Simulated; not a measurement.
**PaC (rocksalt structure)**

Computed with an electronic-structure code (plane waves, PAW, 420 eV cutoff): PBE, scalar-relativistic, collinear spin, 12×12×12 k-mesh, Gaussian smearing of 0.05 eV. The datasets are the program's generated set soft_2.

```yaml
crystal:
  lattice:
    - [0.00000, 2.53869, 2.53869]
    - [2.53869, 0.00000, 2.53869]
    - [2.53869, 2.53869, 0.00000]
  atoms:
    - { symbol: Pa, position: [0.50000, 0.50000, 0.50000] }
    - { symbol: C, position: [0.00000, 0.00000, 0.00000] }
```

The cell came from substitution into a structure type; whether the compound takes it is for experiment to say.

Magnetic state: non-magnetic, site spin moments none.

The run above is the reference. The same cell was run again with other input settings; several of them aren't fit for production, so the rows show the settings' effect and aren't properties of the material.

```tsv
keys changed	outcome	ΔE (meV/atom)	P (GPa)	gap on the mesh (eV)	cell moment (μB)	largest force component (eV/Å)	SCF iterations	rough core-seconds	new warnings
none (reference)	converged	0.0	0.0	metal	0.00	0.000	–	–	–
scf.occupations.method: "gaussian" → "cold"; scf.occupations.width: 0.05 → 0.2	converged	0.4	0.2	metal	0.00	0.000	13	6	given moment on shells; stability check not made
kpoints.mp_grid.grid: [12, 12, 12] → [8, 8, 8]; basis.xc_grid: 2	converged	8.0	-0.4	metal	0.00	0.000	13	2.7	given moment on shells
scf.eigensolver.kind: "davidson"; basis.precision: "f64"	converged	0.0	0.0	metal	0.00	0.000	12	7	given moment on shells
scf.n_extra_bands: 2; scf.convergence.dr2_threshold: 1e-08	converged	0.0	0.0	metal	0.00	0.000	12	5	given moment on shells; moment headroom below auto; stress scf threshold loose
```

These changes also left energy (to 0.1 meV/atom), pressure, gap, moment and forces as in the reference: scf.algorithm: "density_mixing"; accuracy: "low".

ΔE is the energy with the smearing extrapolated to zero. It is left out where the change alters the Hamiltonian or the spin treatment. The varied runs start from atomic densities (corrected by the program's trained start where that serves), with the default search for lower states unless a row changes it.

(1) What happens with these changes: scf.occupations.method: "gaussian" → "fermi_dirac"; scf.occupations.width: 0.05 → 0.3?

Answer:

(1) outcome converged, ΔE (meV/atom) 11.7, P (GPa) 2.1, gap on the mesh (eV) metal, cell moment (μB) 0.00, largest force component (eV/Å) 0.000, SCF iterations 11, rough core-seconds 6, new warnings given moment on shells.

Of the reference: Spin–orbit coupling, which matters for such heavy elements, is left out.

Hardware for the timed runs behind this: 2 threads of Intel Xeon Platinum 8488C (Sapphire Rapids). The hosts were shared, and the program was a development build.
